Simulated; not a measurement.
The elements of this relaxed trial crystal are hidden behind letters.

```
lattice vectors (Å)
   0.0000    3.3962    3.3962
   3.3962    0.0000    3.3962
   3.3962    3.3962    0.0000
fractional positions
X 0.0000 0.0000 0.0000
Z 0.2500 0.2500 0.2500
Q 0.6243 0.6243 0.1272
Q 0.6243 0.1272 0.6243
Q 0.1272 0.6243 0.6243
Q 0.6243 0.6243 0.6243
```

Computed with DFT PBE, scalar-relativistic, plane waves, PAW, and for the lanthanide a 4f-in-core norm-conserving potential. Cutoff 690 eV, Γ-centred 8×8×8 mesh (6-atom cell), Gaussian smearing of 0.02 eV, no spin polarisation.

- Space group: F-43m (No. 216)
- Conventional cell: a = 6.792 Å
- Volume per atom: 13.06 Å³
- Density: 5.63 g/cm³
- Energy over the elements: −2.115 eV/atom
- Gap on the 8×8×8 mesh of the 6-atom cell: 2.18 eV

Energies are uncorrected and count from the elements' standard states at the same level.

Question: X is an s-block element of period 4, Z is a lanthanide and Q is a p-block element of period 2. Which elements are they?

Answer: X = K, Z = Sm, Q = F, so the formula is KSmF4. Density times volume gives a mean mass of 5.63 × 13.06/1.6605 = 44.3 u per atom, and this set has 44.2 u. Around K lie 12 F at 2.82 Å and 4 Sm at 2.94 Å; around Sm lie 12 F at 2.81 Å and 4 K at 2.94 Å; F has 6 F at 2.39–2.42 Å, 3 Sm at 2.81 Å and 3 K at 2.82 Å. Other sets within the hints have nearly the same mass, so mass alone doesn't settle it; this one was computed.

Kohn–Sham gaps at this level usually fall short of measured ones. Symmetry constrained the relaxation, so the result can be a saddle point. Another cell of KSmF4 relaxed alike, in P4/mmm, lies 1.08 eV/atom lower, so this cell isn't the stable form at this level.

The lanthanide is trivalent by construction, without f bands, f moments or other valences. The reference runs of the other elements, and any phases without the lanthanide, used 420 eV, which shifts energies against them by under 10 meV/atom. The lanthanide's reference is the lowest of its hcp, dhcp and fcc cells.

Wall-clock times with 6 atoms in the input, where recorded: PBE single point, 5.9 s; PBE cell relaxation (3 runs), 30 to 66 s each. They ran on one thread of Arm Neoverse V1. Launch command: `dft run input.yaml --threads 1 --pin off --max-ram 2560MiB --backend cpu --events-out ev --progress --plain --runs-dir out`. This isn't a like-for-like benchmark. The hosts were shared, and the program was a development build.
